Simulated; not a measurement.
# AlN with Ni replacing Al — gradients and hyperfine constants around a point defect

Defect: Ni replacing Al, cell charge -1, 32 atoms; a supercell of AlN (wurtzite type, P6_3mc) built from an entry of the Crystallography Open Database (COD), with the ions relaxed around the defect (PBE).

```
CELL_PARAMETERS angstrom
6.22600 0.00000 0.00000
-3.11300 5.39187 0.00000
0.00000 0.00000 9.96200
ATOMIC_POSITIONS crystal
Ni 0.16667 0.33333 0.00202
Al 0.16667 0.33333 0.49802
Al 0.16835 0.83417 0.99931
Al 0.16666 0.83333 0.49969
Al 0.66583 0.33165 0.99931
Al 0.66667 0.33334 0.49969
Al 0.66583 0.83417 0.99931
Al 0.66667 0.83333 0.49969
Al 0.33283 0.16717 0.24873
Al 0.33353 0.16647 0.75176
Al 0.33283 0.66565 0.24873
Al 0.33353 0.66706 0.75176
Al 0.83435 0.16717 0.24873
Al 0.83294 0.16647 0.75176
Al 0.83333 0.66667 0.24851
Al 0.83333 0.66667 0.75072
N 0.16667 0.33333 0.20321
N 0.16667 0.33333 0.68914
N 0.16662 0.83331 0.19158
N 0.16527 0.83263 0.68912
N 0.66669 0.33338 0.19158
N 0.66737 0.33473 0.68912
N 0.66669 0.83331 0.19158
N 0.66737 0.83263 0.68912
N 0.33427 0.16573 0.44113
N 0.34054 0.15946 0.93860
N 0.33427 0.66854 0.44113
N 0.34054 0.68109 0.93860
N 0.83146 0.16573 0.44113
N 0.81891 0.15946 0.93860
N 0.83333 0.66667 0.43960
N 0.83333 0.66667 0.94106
```

Atoms are numbered from 1 in the order listed; like atoms form one site, named after its first atom.

The defect sits at fractional position (0.1667, 0.3333, 0.0020).

Method: Kohn–Sham DFT, r2SCAN, plane waves and PAW, scalar-relativistic, collinear spin, 500 eV cutoff, Γ-centred 4×4×2 k-points, Fermi–Dirac smearing 0.01 eV, cell charge -1. Start moments as typed (μB): 2 on each Ni, none on the rest.

C_Q = eQV_zz/h, which is 24.18 MHz for Q = 1 b and V_zz = 10²¹ V/m²; η = (V_xx − V_yy)/V_zz.

Moments used: Q(61Ni) = 162.0 mb; Q(14N) = 20.44 mb; Q(27Al) = 146.6 mb.

A_iso = (2μ₀/3) g_e μB g_N μN ρ_s(0)/(2S h), the Fermi-contact part, from the all-electron spin density at the nucleus; none is given for heavy atoms that carry spin.

The last gradient column comes from a run on the pure host: its own cell of 4 atoms at the same lattice, r2SCAN, 12×12×7 k-points, ions relaxed with PBE. Small differences can come from the two k-meshes.

Question: What gradients do the nuclei at and around the defect feel?

Answer: The cell carries 2 unpaired electrons (S = 1).

| site | atoms alike | distance (Å) | to the next image (Å) | V_zz (10²¹ V/m²) | η | C_Q (MHz) | V_zz (η) in the pure host | m (μB) | A_iso (MHz) |
| --- | --- | --- | --- | --- | --- | --- | --- | --- | --- |
| Ni | 1 | 0.00 | 6.23 | -8.97 | 0.44 | -35.2 | Al 0.49 (0.00) | 1.48 | 30.3 (61Ni) |
| N26 | 2 | 1.98 | 4.74 | 1.19 | 0.73 | 0.590 | -0.028 (0.00) | 0.07 | 7.4 (14N) |
| N28 | 1 | 1.98 | 4.74 | -1.12 | 0.33 | -0.552 | -0.028 (0.00) | 0.04 | 1.5 (14N) |
| N17 | 1 | 2.00 | 6.54 | 1.14 | 0.26 | 0.562 | -0.028 (0.00) | 0.06 | 7.9 (14N) |
| Al9 | 2 | 3.04 | 5.36 | 1.36 | 0.95 | 4.81 | 0.49 (0.00) | 0.00 | -0.4 (27Al) |
| Al11 | 1 | 3.04 | 5.36 | 1.37 | 0.93 | 4.86 | 0.49 (0.00) | 0.00 | -2.5 (27Al) |
| Al10 | 2 | 3.07 | 5.37 | -0.81 | 0.06 | -2.87 | 0.49 (0.00) | 0.00 | 1.3 (27Al) |
| Al12 | 1 | 3.07 | 5.37 | -0.76 | 0.04 | -2.70 | 0.49 (0.00) | 0.00 | 5.6 (27Al) |
| N31 | 1 | 5.65 | 5.65 | -0.22 | 0.02 | -0.108 | -0.028 (0.00) | 0.00 | 0.2 (14N) |
| Al4 | 2 | 5.85 | 5.85 | 0.26 | 0.36 | 0.925 | 0.49 (0.00) | 0.00 | 0.6 (27Al) |

The nearest sites are listed, then the nearest (where missing) and the farthest of each element, and those where the tensor moves most or the moment is largest: 10 of 24 sites, with |V_zz| up to 1.34 on the others.

Against the pure host, among the host's own atoms, the gradient tensor moves most on Al10 at 3.07 Å, by 1.27 along its most changed direction (V_zz from 0.49 to -0.81); on Al4, the farthest listed (5.85 Å), it moves by 0.27. On Al10 and Al12 the defect's part outweighs the host's, and V_zz turns sign along the same axis.

The impurity has 4 N at 1.98–2.00 Å; also 1 N at 3.12 Å.

The defect repeats with the cell of 32 atoms, so it feels its images. N31 and Al4 lie about as near to a second image as to the first, so V_zz and η there (zeros too) aren't those beside a lone defect. A uniform background compensates the cell's charge. The electronic state that the run reached has lower symmetry than the atoms (orbital or charge order), so like atoms can differ and cubic sites can carry a gradient. The program didn't check the stability of this electronic state in full, so a lower one may lie near. With a gap of 0.9 eV on this mesh, small gradients can still move by 0.1 × 10²¹ V/m² or more as the k-mesh gets denser. Where η is near 1 the sign of V_zz means little. At these positions the forces reach 0.3 eV/Å with r2SCAN. Semilocal functionals spread defect spins too far and underestimate core polarisation. Measured constants also hold orbital terms, which on transition-metal ions can be as large as the contact part and opposite in sign. On Ni A_iso is a small difference of large parts, and can be wrong severalfold and even in sign.

Run times: of two timed runs behind this (inputs of 4 to 32 atoms), the shorter needed 22 s of wall time and the longer 6.4 min, on 1 to 4 threads of Arm Neoverse N1 or Intel Xeon Platinum 8488C (Sapphire Rapids). Launch command of the longer: `dft run input.yaml --threads 4 --pin off --max-ram 8192MiB --backend cpu --events-out ev --progress --plain --runs-dir out`. The machines were shared with other jobs. The program was a development build.
